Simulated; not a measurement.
# ThSeO (PbFCl type): a single-point run

Wanted: a converged single-point run for ThSeO (PbFCl type), and a check of what comes out. The structure is shown as the input types it.

Program: an electronic-structure code. Level of theory: DFT PBE, scalar-relativistic, plane waves, PAW. These are calculated values, not measurements.

**1. The starting structure**

Symmetry: P4/nmm, No. 129, tetragonal system. The conventional cell has a = 4.039 Å, b = 4.039 Å, c = 7.103 Å, α = 90.00°, β = 90.00°, γ = 90.00°. Th (site symmetry 4mm) has 4 O at 2.42 Å and 5 Se at 3.12 to 3.19 Å as nearest neighbours. O (site symmetry -4m2) has 4 Th at 2.42 Å as nearest neighbours. Around Se (site symmetry 4mm) lie 5 Th at 3.12 to 3.19 Å.

Coordinates:

```
Th O Se
1.0
     4.03868    0.00000    0.00000
     0.00000    4.03868    0.00000
     0.00000    0.00000    7.10298
Th O Se
2 2 2
Direct
  0.50000 0.00000 0.18747
  0.00000 0.50000 0.81253
  0.00000 0.00000 0.00000
  0.50000 0.50000 0.00000
  0.50000 0.00000 0.63636
  0.00000 0.50000 0.36364
```

**2. The run**

The input, input.yaml:

```yaml
crystal:
  lattice:
    - [4.0386846833, 0.0, 0.0]
    - [0.0, 4.0386846833, 0.0]
    - [0.0, 0.0, 7.102981143]
  atoms:
    - { symbol: Th, position: [0.5, 0.0, 0.1874652535] }
    - { symbol: Th, position: [0.0, 0.5, 0.8125347465] }
    - { symbol: O, position: [0.0, 0.0, 0.0] }
    - { symbol: O, position: [0.5, 0.5, 0.0] }
    - { symbol: Se, position: [0.5, 0.0, 0.6363639264] }
    - { symbol: Se, position: [0.0, 0.5, 0.3636360736] }
basis:
  ecutwfc: "50 eV"
  ecutrho_ratio: 4
kpoints:
  mp_grid: { grid: [8, 8, 4] }
hamiltonian:
  xc: pbe
scf:
  occupations: { method: gaussian, width: 0.05 }
  max_iter: 60
output:
  forces: true
  stress: true
```

Command:

```sh
> dft run input.yaml --threads 4 --pin off --max-ram 8192MiB --backend cpu --events-out ev --progress --plain --runs-dir out
```

What happens when this is run?

This run ends as converged, with warnings (cutoff below recommended). It gives a pressure of -254 GPa and a largest force of 18.7 eV/Å, which is large.

The suspect setting: basis.ecutwfc is 50 eV. The cutoff lies far under what these potentials need. The potentials' recommended cutoff is 420 eV.

The test: set basis.ecutwfc to 420.

Time and hardware: one of the runs behind this, the PBE single point (6 atoms in its input), took 23 s of wall time on 4 threads of Arm Neoverse V2, with a peak memory of 0.78 GiB. The host was shared with other jobs. The program was a development build.
